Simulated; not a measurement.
# TiPbO3: the cost of one run

Computed with an electronic-structure code, driven from Python. The levels of theory stand in the script.

## (1) The structure

Symmetry: P4mm, No. 99, tetragonal system. Conventional cell: a = 3.899 Å, b = 3.899 Å, c = 4.150 Å, α = 90.00°, β = 90.00°, γ = 90.00°. Ti (site symmetry 4mm) has 5 O at 1.76 to 1.98 Å as nearest neighbours. Around Pb (site symmetry 4mm) lie 8 O at 2.52 to 2.80 Å. Around O (site symmetry 4mm) lie 1 Ti at 1.76 Å. O (site symmetry 2mm) has 2 Ti at 1.98 Å and 2 Pb at 2.52 Å as nearest neighbours.

The script holds or builds the structure itself.

## (2) The script

lattice_tipbo3.py

```python
"""How the lattice of TiPbO3 depends on the functional."""

import warnings

import dft as az
import numpy as np

def edges_and_angles(cell):
    cell = np.asarray(cell)
    a, b, c = np.linalg.norm(cell, axis=1)
    cosines = cell[1] @ cell[2] / (b * c), cell[0] @ cell[2] / (a * c), cell[0] @ cell[1] / (a * b)
    return (a, b, c, *np.degrees(np.arccos(cosines)))


def main() -> None:
    warnings.simplefilter("ignore", az.DeckWarning)

    lattice = az.Lattice.of(
        [3.8992, 0.0, 0.0],
        [0.0, 3.8992, 0.0],
        [0.0, 0.0, 4.1499],
    )
    sites = [
        ("Ti", [0.5, 0.5, 0.5382]),
        ("Pb", [0.0, 0.0, 0.0]),
        ("O", [0.5, 0.5, 0.113]),
        ("O", [0.5, 0.0, 0.615]),
        ("O", [0.0, 0.5, 0.615]),
    ]
    xtal = az.Crystal(lattice=lattice)
    for symbol, position in sites:
        xtal = xtal.atom(symbol, position)

    calc = (
        xtal.calculation()
        .occupations(az.OccupationsMethod.FERMI_DIRAC, width=0.02)
        .kpoints(6, 6, 4)
        .basis(21 * az.Ha)
        .relax(cell=True, max_steps=100)
    )

    levels = [("revpbe", "d3bj"), ("lda", "none"), ("pbe", "none")]
    print("level            a       b       c    alpha   beta  gamma  V/atom  steps")
    for name, dispersion in levels:
        seen = []
        run = calc.functional(name, dispersion=dispersion).session().plan()
        out = run.execute(on_event=lambda e: seen.append(e) if e["event"] == "relax_step" else None)
        cell = out.lattice.cell_ang
        label = name if dispersion == "none" else f"{name}+{dispersion}"
        print("{:13s} {:7.4f} {:7.4f} {:7.4f} {:6.2f} {:6.2f} {:6.2f}".format(label, *edges_and_angles(cell)), f"{abs(np.linalg.det(cell)) / len(out.lattice.sites):7.3f} {len(seen):5d}")


if __name__ == "__main__":
    main()
```

## (3) Running it

Run with:

```console
> python lattice_tipbo3.py
```

Q: Estimate wall time and peak memory on 1 thread of Arm Neoverse V2, shared host.

About 3 min, with a peak of 0.49 GiB.
